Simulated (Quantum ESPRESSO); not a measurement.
AlCl:

```
Al Cl
1.0
     0.00000    2.84863    2.84863
     2.84863    0.00000    2.84863
     2.84863    2.84863    0.00000
Al Cl
1 1
Direct
  0.50000 0.50000 0.50000
  0.00000 0.00000 0.00000
```

The cell was built by a generator and needn't be a form met in nature.

| Property | Result |
| --- | --- |
| Program | Quantum ESPRESSO 7.5 |
| Task | phonons |
| Functional | PBEsol |
| Potentials or basis | GBRV 1.5 PBEsol |
| Cutoff | 612 eV |
| Density cutoff | 4898 eV |
| k mesh | 6 × 6 × 6, shifted |
| Occupations | fermi-dirac, width 0.05 eV |
| Spin | no spin polarisation |
| Target pressure | 10 GPa |
| Mixing beta | 0.5 |
| Most SCF iterations | 120 |
| SCF threshold | 4e-10 Ry |

The cell and the atoms were relaxed first at 10 GPa, to 19.85 Å³/atom (a = 3.829 Å, b = 3.829 Å, c = 3.829 Å, α = 60.00°, β = 60.00°, γ = 60.00°), and the response was taken there.

The first run showed a gap, so the response started from a second, tighter run with fixed occupations.

Q: Which optical modes does the crystal have at the zone centre, and which show in infrared and Raman spectra?

A: The optical modes are T1u. Infrared active: T1u. None is Raman active.

Optical modes at Γ, degenerate ones joined, polar ones without the macroscopic field:
| cm⁻¹ | components | symmetry | active in | IR intensity, summed ((D/Å)²/amu) |
| --- | --- | --- | --- | --- |
| 164 | 3 | T1u | IR | 48.91 |

Caveat: the cell is more than 3 GPa from zero pressure, which shifts response properties.

The PBEsol phonon run behind this took 2.5 min of wall time on one thread of AMD EPYC 7R13 (Zen 3). The host was shared, so the time is rough.
